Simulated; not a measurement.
```
CELL_PARAMETERS angstrom
1.33287 0.76954 4.42716
-1.33287 0.76954 4.42716
0.00000 -1.53907 4.42716
ATOMIC_POSITIONS crystal
Co 0.00000 0.00000 0.00000
Li 0.50000 0.50000 0.50000
O 0.25000 0.25000 0.25000
O 0.75000 0.75000 0.75000
```

PBE, hard PAW set made for 700 eV, wave cutoff 700 eV, 4×4×4 mesh, fixed fractional positions. The pressure is 34.6 GPa and the gap on the mesh 1.22 eV.

The cell is scaled evenly to 1.128 times its volume. What pressure and gap follow, and what mean bulk modulus do the two pressures imply?

1.8 GPa, gap 0.97 eV; B = −ΔP/Δln V ≈ 273 GPa over this range.

The cell is a model at fixed atoms and needn't be the relaxed known crystal. The mesh is coarse, so these values aren't converged. With atoms and shape clamped, B can be far stiffer than that of a relaxed cell.
